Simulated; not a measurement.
# Settings compared: CsCeS$_{2}$

Input:

```yaml
crystal:
  lattice:
    - [2.073681, 3.591718, 0.0]
    - [-2.073681, 3.591718, 0.0]
    - [0.0, -2.394479, 7.436352]
  atoms:
    - { symbol: S, position: [0.23501, 0.23501, 0.70503] }
    - { symbol: S, position: [0.76499, 0.76499, 0.29497] }
    - { symbol: Ce, position: [0.5, 0.5, 0.5] }
    - { symbol: Cs, position: [0.0, 0.0, 0.0] }
  symmetry: { tolerance: 0.0003 }
kpoints:
  mp_grid: { grid: [5, 5, 5], shift: [0, 0, 0] }
magnetization:
  spin_polarized: false
scf:
  occupations: { method: fermi_dirac }
hamiltonian:
  pseudopotentials: { kind: paw }
  xc: pbe
basis:
  ecutwfc: 420
output:
  forces: true
  stress: true
  eigenvalues: true
```

The command:

```bash
dft run input.yaml --threads 1 --pin off --max-ram 2560MiB --backend cpu --events-out ev --progress --plain --runs-dir out
```

Origin of the cell: a known structure type with other elements, at an estimated volume, so it need not be a known compound.

The smearing width isn't typed, so it takes its default of 0.1 eV.

Output of this run (shortened):

```
Warning: crystal.lattice misses the space group found at crystal.symmetry.tolerance 3.0e-4 in a digit that the deck types, which is why this is a warning: making the lattice exact moves one o […]
band count auto-derived: 27 (N_el = 33.0; filled up to band 17; 21 by the electrons, moments and atoms)
Pseudopotentials: kind: paw
Pseudopotential: S, paw, valence charge 6, recommended cutoff 420 eV (normal), S.paw
Pseudopotential: Ce, paw, valence charge 12, recommended cutoff 420 eV (normal), Ce.paw
Pseudopotential: Cs, paw, valence charge 9, recommended cutoff 420 eV (normal), Cs.paw
Functional definition: PBE
  exchange = pbe_x(kappa = kappa, mu = beta*pi^2/3)
  correlation = pbe_c(beta = beta)
Crystal: 4 atoms, lattice volume = 110.773 Å³
Basis set: ecut = 420 eV, 2143 PW (Γ), exchange–correlation on 60×60×108 points (8 copies of the dense FFT grid, shifted against one another)
Bands: 27, of which v1, the nominal top of the filled ones, is band 17 counted from 1 (16 counted from 0)
[… 9 lines left out …]
Initial density: superposition of atomic densities (neutral atoms: chi_scale 0, normalization atom), corrected by the library's trained network
Functional: x = pbe(κ = 0.804, μ = 0.219515), c = pbe(β = 0.066725)
SCF iter   1: F=—  HF=-14057.173374 eV  Δρ=5.06e-3  dr2=3.06e-2
SCF iter   2: F=—  HF=-14057.172329 eV  Δρ=2.99e-3  dr2=1.19e-2
SCF iter   3: F=—  HF=-14057.173151 eV  Δρ=2.01e-3  dr2=1.91e-3
SCF iter   4: F=—  HF=-14057.172080 eV  Δρ=3.04e-4  dr2=8.73e-5
SCF iter   5: F=—  HF=-14057.172123 eV  Δρ=1.49e-4  dr2=4.97e-5
SCF iter   6: F=—  HF=-14057.172119 eV  Δρ=8.02e-5  dr2=1.65e-5
SCF iter   7: F=—  HF=-14057.172118 eV  Δρ=1.69e-5  dr2=1.42e-6
SCF iter   8: F=-14057.172118 eV  HF=-14057.172118 eV  Δρ=5.49e-6  dr2=6.75e-8
SCF 1 converged in 8 iterations: F = -14057.172118 eV  dr2 = 6.75e-8
SCF converged after 8 iterations
Free energy (F): -14057.172118 eV
Harris-Foulkes:  -14057.172118 eV  (|F-HF|=7.12e-9)
Internal energy: -14056.873938 eV  (E = F + TS)
E sigma→0 (E₀):  -14057.023028 eV
Entropy (-TS):   -0.298180 eV (-74.545 meV/atom)
Fermi energy:    9.517738 eV
--- Per-component energies (eV) ---
  E_band       = -51.177797
  E_kinetic    = 733.052211
  E_local      = -947.790830  (includes V_loc(G=0)·N_el)
  E_nonlocal   = 47.335340
  E_hartree    = 332.717859
  E_xc         = -595.626365
  E_vxc        = -554.141687  (∫ρ·V_xc dr)
  E_paw        = -11746.497704  (= ΣΔE_a)
  E_vpaw       = 4.932470  (= ΣTr[D̂ρ^β])
  E_aug_tail   = 0.000002  (compensation charges beyond the density's cutoff)
  E_ewald      = -1880.064451
  E_smearing   = -0.298180  (= −TS)
  Σ components = -14057.172118   (vs F -14057.172118, Δ=0.00e0)
--- Forces (eV/Å), atoms counted from 1 ---
  atom   1  S     -0.000000     0.000000    -0.816188
  atom   2  S      0.000000    -0.000000     0.816188
  atom   3  Ce    -0.000000     0.000000     0.000000
  atom   4  Cs    -0.000000    -0.000000     0.000000
  max |Σ_I F_I| component: 1.11e-16 eV/Å
--- Stress (GPa, compression-positive) ---
        4.811280       0.000000      -0.000000
       -0.000000       4.811280      -0.000000
        0.000000      -0.000000       7.928599
  P = ⅓ Tr σ = 5.8504 GPa (58.504 kbar)
```

The same input was run again with these changes:

1. `hamiltonian.xc` pbe → pbesol
2. `hamiltonian.dispersion` default → d3bj; `kpoints.mp_grid.grid` [5, 5, 5] → [2, 2, 2]; `kpoints.mp_grid.shift` [0, 0, 0] → [0.5, 0.5, 0.5]
3. `basis.ecutwfc` 420 → "14.7 Ry"
4. `hamiltonian.hubbard` default → { sites: [{ species: Cs, l: g, u_eff: 4.0 }] }; `scf.max_iter` default → 60

```
 run            end  SCF iterations  P (GPa)  max force component (eV/Å)  moment (μB)  ΔE(σ→0) (meV/atom)
base      converged               8     5.85                       0.816            –                   0
   1      converged               9     2.87                       0.903            –                   –
   2      converged               9     4.05                       0.831            –                   –
   3      converged               9     6.73                       0.774            –              660.84
   4  input refused               0        –                           –            –                   –
```

Energies are compared only where functional, datasets, charge and starting cell are the same.

Not properties of the system: run 2 (too coarse or loose: `kpoints.mp_grid.grid` = [2, 2, 2]), run 3 (too coarse or loose: `basis.ecutwfc` = "14.7 Ry").

Caveats of the base run: f shells without a U or exact exchange are poorly placed; no spin polarisation, so a magnetic state may lie lower; no spin-orbit coupling, though heavy elements are present; the k mesh is coarse if the cell is a metal.

Run 2: the k mesh keeps only part of the crystal's symmetry.
Run 3: the cutoff lies below the datasets' advice.

The base run ran for 3.9 s on 1 thread of Intel(R) Xeon(R) Platinum 8488C (Sapphire Rapids), on a shared host, peak memory 0.54 GiB, from the program's own first density.
